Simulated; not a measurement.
Input

```yaml
crystal:
  lattice:
    - [-1.5579871641, 1.8901412977, 1.3877850797]
    - [1.8901412977, -1.5579871641, 1.3877850797]
    - [3.2545364477, 3.2545364477, -0.7794441757]
  atoms:
    - { symbol: Ag, position: [0.0415862377, 0.9584137623, 1.0] }
    - { symbol: Ag, position: [0.7084137623, 0.2915862377, 0.5] }
hamiltonian:
  xc: lda
  pseudopotentials:
    kind: paw
    paw:
      Ag: "pseudopotentials/Ag.paw"
basis:
  ecutwfc: 420
  fft_grid_basis: typed
kpoints:
  mp_grid: { grid: [21, 21, 11], shift: [0, 0, 0] }
magnetization:
  spin_polarized: false
scf:
  occupations: { method: fermi_dirac, width: 0.1 }
```

Terminal output

```
Warning: the record states the generating functional pbe (its physics header spells it `PBE`), which answers neither for hamiltonian.xc's functional nor for the lda family's — results may be inconsistent (PPs are generated against a specific XC)
Engine: dft, x86_64-unknown-linux-gnu
Pseudopotentials: kind: paw
Pseudopotential: Ag, paw, valence charge 19, recommended cutoff 420 eV (normal) 
Functional definition: SPW92
  exchange = slater_x
  correlation = pw_c
Crystal: 2 atoms, lattice volume = 32.040 Å³
Basis set: ecut = 420 eV, 627 PW (Γ)
Bands: 23, of which v1, the nominal top of the filled ones, is band 19 counted from 1 (18 counted from 0)
Symmetry: 4 space group operations
Space group: C2/c (ITA 15), of the structure as read, at distance tolerance 3.2e-5 Å
k-points: 1276 of 4851
Non-local potential: Ag, projectors of the file, l = 0: 3, l = 1: 2, l = 2: 2, l = 3: 1
PAW form: soft (Blöchl's): semilocal exchange-correlation on the pseudo side does not see the compensation charge
PAW frozen core: Ag, regenerated for the run's functional, and the local potential with it (the file was generated under x = pbe(κ = 0.804, μ = 0.2195149727645171), c = pbe(β = 0.06672455060314922))
PAW one-centre angular grid: Ag, 590 points (default); XC on 64 Gauss nodes
Initial density: superposition of atomic densities (neutral atoms: chi_scale 0, normalization atom), corrected by the library's trained network
Initial wavefunctions: pseudopotential atomic-orbital guess
Functional: x = slater, c = lda
SCF iter   1: F=—  HF=-14916.316752 eV  |F-HF|=—  |Δ(HF+E_count)|=         —  Δρ=1.43e-2  dr2=5.41e-2  ethr=1.77e-3  ⟨swp⟩=4.4  Hψ=106702  notcnv=0
SCF iter   2: F=—  HF=-14916.301843 eV  |F-HF|=—  |Δ(HF+E_count)|=   1.49e-2  Δρ=4.52e-3  dr2=3.87e-3  ethr=1.42e-4  ⟨swp⟩=2.4  Hψ=54404  notcnv=0
SCF iter   3: F=—  HF=-14916.300642 eV  |F-HF|=—  |Δ(HF+E_count)|=   1.20e-3  Δρ=1.74e-3  dr2=3.08e-4  ethr=1.02e-5  ⟨swp⟩=2.2  Hψ=37906  notcnv=0  defer=6
SCF iter   4: F=—  HF=-14916.300576 eV  |F-HF|=—  |Δ(HF+E_count)|=   6.60e-5  Δρ=1.54e-4  dr2=3.58e-6  ethr=8.10e-7  ⟨swp⟩=2.8  Hψ=56906  notcnv=0  defer=6
SCF iter   5: F=—  HF=-14916.300582 eV  |F-HF|=—  |Δ(HF+E_count)|=   5.99e-6  Δρ=2.12e-5  dr2=1.37e-7  ethr=9.42e-9  ⟨swp⟩=2.2  Hψ=47553  notcnv=0  defer=6
SCF iter   6: F=-14916.300582 eV  HF=-14916.300582 eV  |F-HF|=1.31e-9  |Δ(HF+E_count)|=   2.24e-8  Δρ=3.75e-6  dr2=3.45e-9  ethr=2.63e-10  ⟨swp⟩=2.0  Hψ=58708  notcnv=0
SCF 1 converged in 6 iterations: F = -14916.300582 eV  dr2 = 3.45e-9
SCF converged after 6 iterations
Free energy (F): -14916.300582 eV
Harris-Foulkes:  -14916.300582 eV  (|F-HF|=1.31e-9)
Internal energy: -14916.281296 eV  (E = F + TS)
E sigma→0 (E₀):  -14916.290939 eV
Entropy (-TS):   -0.019285 eV (-9.643 meV/atom)
Fermi energy:    18.460222 eV
--- Per-component energies (eV) ---
  E_band       = -431.796620
  E_kinetic    = 1056.741862
  E_local      = -4200.847150  (includes V_loc(G=0)·N_el)
  E_nonlocal   = 172.388169
  E_hartree    = 1918.202069
  E_xc         = -368.659823
  E_vxc        = -470.908883  (∫ρ·V_xc dr)
  E_paw        = -7540.110678  (= ΣΔE_a)
  E_vpaw       = -825.578502  (= ΣTr[D̂ρ^β])
  E_aug_tail   = 0.000488  (compensation charges beyond the density's cutoff)
  E_ewald      = -5955.445849
  E_core_change = 1.449615  (= ΣΔE_core)
  E_smearing   = -0.019285  (= −TS)
  E_closure    = 0.000000  (closes the sum)
  Σ components = -14916.300582   (vs F -14916.300582, Δ=0.00e0)
```

Cost: the run behind this (2 atoms in its input) took 6.5 s on 2 threads (processor not recorded). The program was a development build.
